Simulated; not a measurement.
# YPO4: Field gradients at the nuclei

The cell is an entry of the Crystallography Open Database (COD), its atoms then relaxed with PBE in this cell.

Space group I4_1/amd:1 (No. 141); a = 6.8947, c = 6.0276 Å.

```
site  Wyckoff  site symmetry       x       y       z
   Y       4a           -4m2  0.0000  0.5000  0.2500
   P       4b           -4m2  0.0000  0.0000  0.5000
   O      16h            .m.  0.5000  0.3242  0.8396
```

One atom of each set is listed; the run and its k-mesh use a cell of 12 atoms with edges of 5.73, 5.73, 5.73 Å.

The numbers come from a DFT calculation (r2SCAN, plane waves and PAW, scalar-relativistic, 500 eV cutoff, Γ-centred 5×5×5 k-points, Fermi–Dirac smearing 0.02 eV).

V_zz is the principal component of the electric field gradient with the largest magnitude, η = (V_xx − V_yy)/V_zz and C_Q = eQV_zz/h.

¹⁷O: I = 5/2, Q = -25.58 mb. Nuclear quadrupole moments: year-2017 set (Pyykkö).

Task: Give the quadrupolar parameters of the distinct sites.

Result: 

```csv
site,atoms,first shell,V_zz (10²¹ V/m²),η,C_Q (MHz)
Y,2,8 O at 2.30–2.38 Å,-2.30,0.00,–
P,2,4 O at 1.55 Å,-0.87,0.00,–
O,8,"1 P at 1.55 Å, 2 Y at 2.30–2.38 Å",9.28,0.14,-5.74
```

An axis of threefold or higher order runs through Y and P, so V_zz lies along it and η is zero. At O V_zz points along its shortest bond, to P (within 4°).

Y, P have no stable isotope with a ground-state quadrupole moment in the table, so no C_Q is given.

The largest force is 0.6 eV/Å, so the atoms aren't at the calculated equilibrium and relaxing them would move these values. Without spin–orbit coupling (the program notes it for Y) the gradients can shift by some per cent, and by up to a factor of two, as the program warns.

The run took 27 s of wall time (27 s of CPU time) and 0.85 GiB at its peak, on 1 thread of Arm Neoverse V1 (aarch64; 8 cores open to the job, memory cap 2.5 GiB, no GPU), a shared host with a load of 0.4 a core.
